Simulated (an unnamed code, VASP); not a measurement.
Two plane-wave programs on GaP

```
Ga P
1.0
     0.03407    2.72540    2.72540
     2.72540    0.03407    2.72540
     2.75947    2.75947    0.00000
Ga P
1 1
Direct
  0.00166 0.00166 0.99834
  0.24834 0.24834 0.25166
```

Change from the starting cell: shear_xy strain +2.5%.

Alike in both runs: task single point; functional PBE; k mesh 8 × 8 × 8; occupations fermi-dirac, width 0.02 eV; no spin polarisation.

|  | VASP | unnamed code |
| --- | --- | --- |
| version | VASP 6.6.1 | unnamed code |
| potentials or method | VASP PAW PBE potentials, release 64 (Ga_d, P) | plane waves, PAW |
| plane-wave cutoff (eV) | 520 | 420 |
| valence electrons in the cell | 18 | 18 |

|  | VASP | unnamed code | unnamed code less VASP |
| --- | --- | --- | --- |
| gap on the k mesh at the Fermi level (eV) | 1.42 | 1.43 | +0.002 |
| pressure (GPa) | 2.4 | 2.5 | +0.07 |
| largest component of the traceless stress (GPa) | 1.72 | 1.73 | +0.008 |
| rms of the force components (eV/Å) | 0.007 | 0.008 | +0.0010 |

Atom by atom the forces differ by 0.001 eV/Å (rms over components).

A k mesh can miss the band edges.

Run times:

|  | VASP | unnamed code |
| --- | --- | --- |
| wall time | not given | 2.7 s |
| run on | 1 core | 4 threads |
| processor | Intel Xeon 6975P-C (Granite Rapids) | Intel Xeon at 2.7 GHz |
| launch command | `mpirun -np 1 vasp_std > vasp.out` | `dft run input.yaml --threads 4 --pin off --max-ram 4608MiB --backend cpu --events-out ev --progress --plain --runs-dir out` |

Each time is that of a single run on a host shared with other jobs, which can slow it. A run may also have computed things that aren't shown. The unnamed code was a development build. These times show the scale of the cost.
